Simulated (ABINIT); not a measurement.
ScB:

```
Sc B
1.0
     2.95005    0.00000    0.00000
     0.00000    2.95005    0.00000
     0.00000    0.00000    2.99110
Sc B
1 1
Direct
  0.50000 0.50000 0.50000
  0.00000 0.00000 0.00000
```

The cell was built by a generator and needn't be a form met in nature.

The cell isn't the ideal one: cell taken from the last step of an earlier PBE relaxation by this program, which needn't have reached its minimum.

Base run:

* Program: ABINIT 10.8.3 (patched build)
* Functional: SCAN
* Potentials or basis: JTH PAW PBE v2.0
* Cutoff: 490 eV
* k mesh: 10 × 10 × 8
* Occupations: fermi-dirac, width 0.05 eV
* Spin: no spin polarisation

Its results: band gap on the k mesh none (metal or under the smearing width); pressure -0.7 GPa.

**Question.** The run is repeated on the same cell with these changes: functional from SCAN to PBE; cutoff from 490 eV to 408 eV; fine-grid cutoff from 979.61 eV to 816.342 eV. What comes out?

**Answer.** Band gap on the k mesh none (metal or under the smearing width); pressure -0.1 GPa.

Caveats: the PAW data sets were made with another functional, which shifts forces and pressure a little (some runs).

Timing: two timed runs behind this (inputs of 2 atoms) took 79 s of wall time each, on one thread of Arm Neoverse V1. Among them: SCAN single point, 79 s. Launch command: `abinit run.abi > log 2>&1`. The hosts were shared with other jobs.
